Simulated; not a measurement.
A free-standing Janus 1T monolayer of MoSSe: a relaxation of cell and atoms in a PAW code (r2SCAN). The starting cell comes from a relaxation with PBE.

Input (YAML):
```yaml
crystal:
  lattice:
    - [3.2226030957, 0.0, 0.0]
    - [-1.6113015478, 2.7908561472, 0.0]
    - [0.0, 0.0, 30.2913619384]
  atoms:
    - { symbol: Mo, position: [0.0, 0.0, 0.2996406576] }
    - { symbol: S, position: [0.3333333333, 0.6666666667, 0.3507655053] }
    - { symbol: Se, position: [0.6666666667, 0.3333333333, 0.2409370543] }
  periodic: [true, true, false]
kpoints:
  mp_grid: { grid: [12, 12, 1] }
hamiltonian:
  xc: r2scan
scf:
  occupations: { method: fermi_dirac, width: 0.02 }
relax:
  f_tol: 0.005
  cell: {}
```

Main lines of the log:
```
Functional definition: r2SCAN
Crystal: 3 atoms, lattice volume = 272.435 Å³
Basis set: ecut = 500 eV, 6885 PW (Γ)
Bands: 22, of which v1, the nominal top of the filled ones, is band 18 counted from 1 (17 counted from 0)
Symmetry: 6 space group operations
Space group: P3m1 (ITA 156)
k-points: 19 of 144 (time reversal used)
SCF iter   1: HF=-11353.237444 eV  Δρ=6.04e-3  dr2=4.62e-1
SCF iter   2: HF=-11353.239279 eV  Δρ=3.81e-3  dr2=1.23e-1
SCF iter   3: HF=-11353.227486 eV  Δρ=7.97e-4  dr2=4.25e-3
SCF iter   4: HF=-11353.227460 eV  Δρ=2.48e-4  dr2=4.09e-4
SCF iter   5: HF=-11353.227583 eV  Δρ=6.64e-5  dr2=2.79e-5
SCF iter   6: HF=-11353.227674 eV  Δρ=2.47e-5  dr2=3.07e-6
SCF iter   7: HF=-11353.227676 eV  Δρ=6.44e-6  dr2=1.16e-7
SCF iter   8: HF=-11353.227676 eV  Δρ=2.33e-6  dr2=1.19e-8
SCF 1 converged in 8 iterations: F = -11353.227676 eV  dr2 = 1.19e-8
relax step 1: F+E_penalty+E_count = -11353.22767579 eV  max|allowed force component| = 3.220e-1 eV/Å  Δτ_max = 0.0000 Å  P = -0.177 N/m  Ω = 272.435 Å³
SCF 2 converged in 6 iterations: F = -11353.234042 eV  dr2 = 7.68e-8
relax step 2: F+E_penalty+E_count = -11353.23404229 eV  max|allowed force component| = 2.082e-1 eV/Å  Δτ_max = 0.0466 Å  P = +0.752 N/m  Ω = 276.094 Å³
SCF 3 converged in 6 iterations: F = -11353.236454 eV  dr2 = 1.40e-7
relax step 3: F+E_penalty+E_count = -11353.23645357 eV  max|allowed force component| = 1.004e-2 eV/Å  Δτ_max = 0.0101 Å  P = +0.081 N/m  Ω = 277.027 Å³
SCF 4 converged in 5 iterations: F = -11353.236469 eV  dr2 = 2.99e-9
relax step 4: F+E_penalty+E_count = -11353.23646901 eV  max|allowed force component| = 6.078e-3 eV/Å  Δτ_max = 0.0006 Å  P = +0.018 N/m  Ω = 277.350 Å³
SCF 5 converged in 5 iterations: F = -11353.236466 eV  dr2 = 1.20e-9
relax step 5: F+E_penalty+E_count = -11353.23646638 eV  max|allowed force component| = 1.683e-3 eV/Å  Δτ_max = 0.0007 Å  P = -0.001 N/m  Ω = 277.520 Å³
SCF 6 converged in 6 iterations: F = -11353.236681 eV  dr2 = 2.09e-12
relax step 6: F+E_penalty+E_count = -11353.23668131 eV  max|allowed force component| = 1.717e-3 eV/Å  Δτ_max = 0.0000 Å  P = -0.000 N/m  Ω = 277.520 Å³  (SCF on a basis re-selected at this cell)
Free energy (F): -11353.236681 eV
Internal energy: -11353.235697 eV  (E = F + TS)
E sigma→0 (E₀):  -11353.236189 eV
Entropy (-TS):   -0.000985 eV (-0.328 meV/atom)
Fermi energy:    -4.889535 eV
--- Forces (eV/Å), atoms counted from 1 ---
  atom   1  Mo      0.00000      0.00000    -0.00172
  atom   2  S       0.00000      0.00000      0.00042
  atom   3  Se      0.00000      0.00000      0.00130
--- 2D stress c σ (N/m, compression-positive) ---
       -0.000313       0.000000       0.000000
        0.000000      -0.000313       0.000000
        0.000000       0.000000       0.000000
  P = ½ c Tr σ = -0.0003 N/m
--- Relaxed structure (5 steps of the walk, 5 accepted, 1 SCFs on fresh bases) ---
  F+E_penalty+E_count = -11353.23668131 eV   max|allowed force component| = 1.717e-3 eV/Å
  cell:  # Å, volume = 277.5200 Å³
    - [3.252539, 0.000000, 0.000000]
    - [-1.626269, 2.816781, 0.000000]
    - [0.000000, 0.000000, 30.291362]
  atoms:
    - { symbol: Mo, position: [0.000000, 0.000000, 0.299620] }
    - { symbol: S, position: [0.333333, 0.666667, 0.349540] }
    - { symbol: Se, position: [0.666667, 0.333333, 0.242184] }
```

In 5 steps the area changed by +1.9 %; between the first SCF and the last, each on a basis chosen for its cell, the energy fell by 3.0 meV an atom. At the end: the sheet's in-plane cell has a = 3.253 Å, b = 3.253 Å (γ = 120.0°), and its outermost atoms lie 3.25 Å apart along the normal. Mo has 3 S at 2.41 Å and 3 Se at 2.56 Å; S has 3 Mo at 2.41 Å; Se has 3 Mo at 2.56 Å.

No spin polarisation. The prototype was imposed, so other structures may be more stable.

Where bands overlap, v1 and c1 are numbered by the electron count and aren't everywhere filled or empty.

Where bands overlap the cell is a metal at that level, and these k meshes limit energies, forces and stress. Overlaps of a few tenths of an eV in semilocal functionals can be an artefact that a hybrid or GW lifts.
